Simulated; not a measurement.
**Band transport in TaSO**

Level of theory: DFT PBE+D3(BJ), scalar-relativistic, plane waves, PAW. Settings: 420 eV plane-wave cutoff, Γ-centred 15×15×8 mesh, Fermi-Dirac smearing of 0.15 eV. No spin polarisation.

Relaxed structure:
```
CELL_PARAMETERS angstrom
3.18640 0.00000 0.00000
-1.59320 2.75951 0.00000
0.00000 0.00000 5.34406
ATOMIC_POSITIONS crystal
Ta 0.00000 0.00000 0.96370
S 0.33333 0.66667 0.26463
O 0.66667 0.33333 0.77168
```

The cell was built by swapping an element in a database structure (itself possibly hypothetical) and relaxing; it need not be the stable form of this composition. In a metal these results depend on the k mesh and the smearing. Spin polarisation was left out, and a magnetic state may lie lower. Spin–orbit coupling is left out, which matters for heavy elements. A semilocal functional can close a gap that the real compound has.

Constant relaxation time and rigid bands. The levels are interpolated over the whole zone and filled by a Fermi function at the stated temperature, with the chemical potential set by the electron count. Seebeck coefficients of a few μV/K are small differences and uncertain even in sign.

(1) Give the Drude plasma energies, the density of states at the chemical potential and σ/τ at 300 K.

(2) And the Seebeck coefficient (μV/K)?

Results:

(1)
```
Plasma energy xx, yy, zz                : 4.89, 4.89, 0.90 eV
Density of states (thermally broadened) : 1.92 states/eV/cell
Conductivity over τ, xx, yy, zz         : 4.9, 4.9, 0.2 ×10²⁰ (Ω·m·s)⁻¹
```

(2)
```
T (K) Sxx Syy Szz
  300  0.3  0.3  -3.3
  600  2.6  2.6  -3.3
  900  4.9  4.9  -1.4
```

The run behind this (3 atoms in its input, 2 SCF iterations) needed 5.6 min of wall time on one thread (processor not recorded). The program was a development build.
